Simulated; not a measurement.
Level of theory: DFT PBE, scalar-relativistic, plane waves, PAW. Settings: cutoff 420 eV, Γ-centred meshes spaced at most about 0.3 Å⁻¹, and about 0.25 Å⁻¹ or finer for metals (2π included), Gaussian smearing. No spin polarisation.

Temperature and zero-point effects are left out.

Question: Order these relaxed structures of Nb2Te5 by energy, lowest first, with the energy over the lowest of them.
A.

```cif
data_structure
_symmetry_space_group_name_H-M 'P2_1/m'
_symmetry_Int_Tables_number 11
_cell_length_a 6.3678
_cell_length_b 3.7246
_cell_length_c 18.1792
_cell_angle_alpha 90.000
_cell_angle_beta 92.421
_cell_angle_gamma 90.000
_cell_volume 430.78
loop_
_atom_site_label
_atom_site_type_symbol
_atom_site_symmetry_multiplicity
_atom_site_Wyckoff_symbol
_atom_site_fract_x
_atom_site_fract_y
_atom_site_fract_z
_atom_site_occupancy
Nb1 Nb 2 e 0.27846 0.25000 0.69799 1
Nb2 Nb 2 e 0.77844 0.75000 0.69638 1
Te1 Te 2 e 0.12436 0.75000 0.79925 1
Te2 Te 2 e 0.62546 0.25000 0.79770 1
Te3 Te 2 e 0.93106 0.25000 0.59600 1
Te4 Te 2 e 0.42986 0.75000 0.59651 1
Te5 Te 2 e 0.39840 0.25000 0.04363 1
```

B.

```cif
data_structure
_symmetry_space_group_name_H-M 'P-3m1'
_symmetry_Int_Tables_number 164
_cell_length_a 3.6248
_cell_length_b 3.6248
_cell_length_c 17.3439
_cell_angle_alpha 90.000
_cell_angle_beta 90.000
_cell_angle_gamma 120.000
_cell_volume 197.35
loop_
_atom_site_label
_atom_site_type_symbol
_atom_site_symmetry_multiplicity
_atom_site_Wyckoff_symbol
_atom_site_fract_x
_atom_site_fract_y
_atom_site_fract_z
_atom_site_occupancy
Nb1 Nb 2 c 0.00000 0.00000 0.29642 1
Te1 Te 2 d 0.33333 0.66667 0.18830 1
Te2 Te 2 d 0.33333 0.66667 0.40368 1
Te3 Te 1 a 0.00000 0.00000 0.00000 1
```

C.

```cif
data_structure
_symmetry_space_group_name_H-M 'C2/m'
_symmetry_Int_Tables_number 12
_cell_length_a 15.0812
_cell_length_b 3.4253
_cell_length_c 8.4971
_cell_angle_alpha 90.000
_cell_angle_beta 92.646
_cell_angle_gamma 90.000
_cell_volume 438.48
loop_
_atom_site_label
_atom_site_type_symbol
_atom_site_symmetry_multiplicity
_atom_site_Wyckoff_symbol
_atom_site_fract_x
_atom_site_fract_y
_atom_site_fract_z
_atom_site_occupancy
Nb1 Nb 4 i 0.95156 0.50000 0.65105 1
Te1 Te 4 i 0.60295 0.50000 0.60679 1
Te2 Te 4 i 0.66915 0.50000 0.19670 1
Te3 Te 2 a 0.00000 0.00000 0.00000 1
```

Answer: A (0 meV/atom), B (71 meV/atom), C (133 meV/atom). Forms: A P2_1/m; B P-3m1; C C2/m. Counting Te atoms around Nb (those within 1.25 times the shortest such distance or 1.15 times the sum of covalent radii, 1.27 where that leaves under three; a plus sign parts nearer from farther groups): A has Nb 6; B has Nb 6; C has Nb 6+2. A holds Te–Te chains (shortest 2.80 Å); C holds Te–Te units of three or more atoms (shortest 2.98 Å) (bonds between like non-metal atoms; other contacts aren't counted). Origin: A, invented, then shaken at random and relaxed again; B and C, invented.

No dispersion correction is applied, so the spacing and binding between layers, chains or molecules are poorly described (P2_1/m, P-3m1, C2/m), and this can change margins and order among such cells. Spin–orbit coupling, which can matter for Te, is left out. Cells relaxed within their symmetry can be saddle points. Some candidate types were left out of the draw beforehand, so a known form may be missing.
